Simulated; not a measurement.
# Relaxing NaHg

Computed with DFT PBE, scalar-relativistic, plane waves, PAW. Cutoff 420 eV, Γ-centred k mesh, Gaussian smearing, no spin polarisation in the final step.

The start puts NaHg on the rock salt structure type (Fm-3m, No. 225), with Hg in place of Cl, at a guessed volume.

```
CELL_PARAMETERS angstrom
0.00000 2.94273 2.94273
2.94273 0.00000 2.94273
2.94273 2.94273 0.00000
ATOMIC_POSITIONS crystal
Na 0.00000 0.00000 0.00000
Hg 0.50000 0.50000 0.50000
```

Cell and atoms relax at zero pressure; the relaxation can't lower the symmetry of the start. After a coarse first stage the cell is made exact in the group found at 0.06 Å.

The zero of energy is the elements' standard structures at the same level; no fitted shifts are applied.

Question: What does it relax into?

Answer: It keeps Fm-3m (No. 225). The result has the rock salt structure. Conventional cell: a = 6.270 Å. Around Na lie 6 Hg at 3.13 Å; Hg is coordinated by 6 Na at 3.13 Å.

```
Na Hg
1.0
     0.00000    3.13479    3.13479
     3.13479    0.00000    3.13479
     3.13479    3.13479    0.00000
Na Hg
1 1
Direct
  0.00000 0.00000 0.00000
  0.50000 0.50000 0.50000
```

Question: What are its volume, energy, density and gap?

Answer: The volume per atom is 30.81 Å³, the density is 6.03 g/cm³ and the energy over the elements is -0.12 eV/atom. The gap on the 16×16×16 mesh is 0 eV (a metal).

The final run used a 16×16×16 mesh on its 2-atom cell and 0.10 eV smearing. The k mesh leaves about 4 meV/atom of noise in metals. Spin–orbit coupling is left out. A structure relaxed within its symmetry needn't be a true minimum.

Cost: 3 runs of about 0.69 core-minutes in all, on Arm Neoverse V1 (shared hosts).